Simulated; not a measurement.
**Ga₂BAs₃ and its competing phases**

Level of theory: DFT PBE, scalar-relativistic, plane waves, PAW. Settings: cutoff 420 eV, Γ-centred meshes spaced at most about 0.3 Å⁻¹ (2π included), Gaussian smearing. No spin polarisation.

The zero of energy is the elements' standard structures at the same level; no fitted shifts are applied.

These are static total energies at zero pressure. The reference form of As is held partly by dispersion forces, which this level lacks.

The competitors are the elements and 4 reference phases of this chemical system (from databases or known types: B6As, BAs, Ga3As, GaAs), relaxed at the same level; other known phases may be missing.

The candidate was reached from: Ga and B ordered on zinc blende sites.

```cif
data_structure
_symmetry_space_group_name_H-M 'P 1'
_symmetry_Int_Tables_number 1
_cell_length_a 8.7570
_cell_length_b 8.7570
_cell_length_c 8.7570
_cell_angle_alpha 154.889
_cell_angle_beta 154.889
_cell_angle_gamma 35.809
_cell_volume 120.79
loop_
_atom_site_label
_atom_site_type_symbol
_atom_site_fract_x
_atom_site_fract_y
_atom_site_fract_z
_atom_site_occupancy
Ga1 Ga 0.65963 0.65963 0.00000 1
Ga2 Ga 0.34037 0.34037 0.00000 1
B1 B 0.00000 0.00000 0.00000 1
As1 As 0.43207 0.93207 0.50000 1
As2 As 0.06793 0.56793 0.50000 1
As3 As 0.75000 0.25000 0.50000 1
```

The lowest competing mixture at this composition:

```json
{"phase": "As", "space group": "-", "source": "element", "share of atoms": "0.1389", "ΔE_f (eV/atom)": "-0.0005"}
{"phase": "B6As", "space group": "R-3m (No. 166)", "source": "Materials Project", "share of atoms": "0.1944", "ΔE_f (eV/atom)": "-0.174"}
{"phase": "GaAs", "space group": "F-43m (No. 216)", "source": "COD", "share of atoms": "0.6667", "ΔE_f (eV/atom)": "-0.352"}
```

The lowest database cell of As (-0.0005) lies slightly below the reference, hence the non-zero entry.

Question: What are the hull's energy here, the candidate's formation energy and its margin?

Answer: The hull lies at -0.269 eV/atom, the weighted sum of the last column. The candidate has -0.078 eV/atom, which is 191 meV/atom above it (190 meV/atom from unrounded values). The candidate matches no cell in the subsets of the Crystallography Open Database and the Materials Project at hand. It is metastable at best. Whether it is a true minimum wasn't tested by phonons.
